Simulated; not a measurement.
Relaxing an invented MnZnC₄N₄ structure

The calculation used DFT PBE, scalar-relativistic, plane waves, PAW. Cutoff 420 eV, Gaussian smearing, Γ-centred meshes. Cell and atoms relax first on a coarse mesh and then on a converged one. In between, the cell is made exact in the group found at 0.06 Å. The steps can't lower the symmetry of their start. Collinear spin, starting moments Mn 4.0 μB.

A trial structure of MnZnC₄N₄ was built thus: two interpenetrating cyanide-bridged diamond nets (P-43m, No. 215). Lengths were set from tabulated atomic sizes, so they are only a guess.

```cif
data_structure
_symmetry_space_group_name_H-M 'P 1'
_symmetry_Int_Tables_number 1
_cell_length_a 5.9069
_cell_length_b 5.9069
_cell_length_c 5.9069
_cell_angle_alpha 90.000
_cell_angle_beta 90.000
_cell_angle_gamma 90.000
_cell_volume 206.10
loop_
_atom_site_label
_atom_site_type_symbol
_atom_site_fract_x
_atom_site_fract_y
_atom_site_fract_z
_atom_site_occupancy
Mn1 Mn 0.00000 0.00000 0.00000 1
Zn1 Zn 0.50000 0.50000 0.50000 1
C1 C 0.18942 0.18942 0.18942 1
C2 C 0.18942 0.81058 0.81058 1
C3 C 0.81058 0.18942 0.81058 1
C4 C 0.81058 0.81058 0.18942 1
N1 N 0.30378 0.30378 0.30378 1
N2 N 0.30378 0.69622 0.69622 1
N3 N 0.69622 0.30378 0.69622 1
N4 N 0.69622 0.69622 0.30378 1
```

Formation energies are uncorrected and refer to the elements' standard structures at the same level (N₂ as a molecule).

Problem. Where does the relaxation end?

Solution. The symmetry stays P-43m (No. 215). The volume per atom grows by 5.9 %, from 20.6 to 21.8 Å³. The shortest distance stays 1.17 Å (C–N). The energy falls by about 0.04 eV/atom (the start's value is from the coarse mesh). Conventional cell: a = 6.020 Å. Mn has 4 C at 2.08 Å; around Zn lie 4 N at 1.97 Å; C has 1 N at 1.17 Å and 1 Mn at 2.08 Å; N has 1 C at 1.17 Å and 1 Zn at 1.97 Å.

```cif
data_structure
_symmetry_space_group_name_H-M 'P 1'
_symmetry_Int_Tables_number 1
_cell_length_a 6.0205
_cell_length_b 6.0205
_cell_length_c 6.0205
_cell_angle_alpha 90.000
_cell_angle_beta 90.000
_cell_angle_gamma 90.000
_cell_volume 218.22
loop_
_atom_site_label
_atom_site_type_symbol
_atom_site_fract_x
_atom_site_fract_y
_atom_site_fract_z
_atom_site_occupancy
Mn1 Mn 0.00000 0.00000 0.00000 1
Zn1 Zn 0.50000 0.50000 0.50000 1
C1 C 0.19967 0.19967 0.19967 1
C2 C 0.19967 0.80033 0.80033 1
C3 C 0.80033 0.19967 0.80033 1
C4 C 0.80033 0.80033 0.19967 1
N1 N 0.31147 0.31147 0.31147 1
N2 N 0.31147 0.68853 0.68853 1
N3 N 0.68853 0.31147 0.68853 1
N4 N 0.68853 0.68853 0.31147 1
```

Problem. How does it come out in energy, and is it a metal?

Solution.

- Energy over the elements: +0.281 eV/atom
- Gap on the 6×6×6 mesh of the 10-atom cell: 2.13 eV
- Net moment per atom: 0.50 μB
- Moment by site: Mn 3.7 μB

It can't be a ground state, since the elements alone are lower.

The last run used collinear spin and Gaussian smearing of 0.02 eV. Kohn–Sham gaps at this level usually fall short of measured ones. The reference form of C is held partly by dispersion forces, which this level lacks. Another magnetic order may lie lower. Symmetry constrained the relaxation, so the result can be a saddle point. Site moments count only spheres around the atoms; the net moment includes the space between them.

Wall times with 10 atoms in the input, where recorded: PBE single point, 29 s; PBE cell relaxation (2 runs), 1.9 to 4 min each. They ran on one thread of Arm Neoverse V1. Launch command: `dft run input.yaml --threads 1 --pin off --max-ram 2560MiB --backend cpu --events-out ev --progress --plain --runs-dir out`. Each time covers all that its run computed. The hosts were shared with other jobs. The program was a development build.
